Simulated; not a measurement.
## EuTe (CsCl-type structure)

Level of theory: DFT, PBEsol, scalar-relativistic, collinear spin; plane waves to 420 eV with PAW datasets, Γ-centred 8×8×8 mesh, 0.05 eV Gaussian smearing; PAW files: the program's generated set soft_2.

```
CELL_PARAMETERS angstrom
3.89630 0.00000 0.00000
0.00000 3.89630 0.00000
0.00000 0.00000 3.89630
ATOMIC_POSITIONS crystal
Eu 0.00000 0.00000 0.00000
Te 0.50000 0.50000 0.50000
```

The start was a prototype's sites filled with these elements. The Crystallography Open Database lists the compound in space group Fm-3m (rock salt), so this is a trial structure.

Magnetic state: ferromagnetic, site spin moments Eu 6.87; Te -0.08 μB.

Cell and atoms are those of this level's equilibrium.

The cell has space group Pm-3m (read at 0.01 Å). In it the stress is 0.05, 0.05, 0.05, 0.00, 0.00, 0.00 GPa and the largest force component 0.000 eV/Å. Each change below starts from this cell, without further relaxation. Stress is in GPa, positive in compression, in the order xx, yy, zz, yz, xz, xy; energies are counted from the cell above and are free energies with the smearing's entropy, which match forces and stress in a metal.

Q: What happens when atom 2 (Te) is moved by 0.08 Å along z?

A: The energy changes by 5.2 meV per cell, and the force on it along the shift is -0.130 eV/Å (−F/u = 1.62 eV/Å²). Stress: 0.16, 0.16, 0.09, 0.00, 0.00, 0.00.
```
atom  Fx (eV/Å)     Fy      Fz
 Eu1      0.000  0.000   0.130
 Te2      0.000  0.000  -0.130
```
In a harmonic crystal the energy would rise by −½F·u = ½ × 1.62 × 0.08² eV = 5.2 meV, which matches.

Q: What stress follows from an engineering strain of 2 % in yz, atoms carried along?

A: 0.08, 0.06, 0.06, -0.09, 0.00, 0.00 GPa; the energy changes by 0.3 meV per cell.
The change of the stress over the strain gives a clamped-atom stiffness of about 4.3 GPa for this component.

Without a U or exact exchange the f states pile up at the Fermi level, so the metal found here may be the functional's error. Scalar-relativistic only: spin–orbit splittings of the heavy atoms' levels are missing. The run wasn't fully tested for a lower electronic state. Site moments are of spin, integrated over atomic spheres. Only parallel moments were tried, so the real magnetic order may be another.

Run times: 3 timed runs behind this (inputs of 2 atoms) needed 7 to 10 s of wall time each, on 4 threads (processor not recorded). The program was a development build.
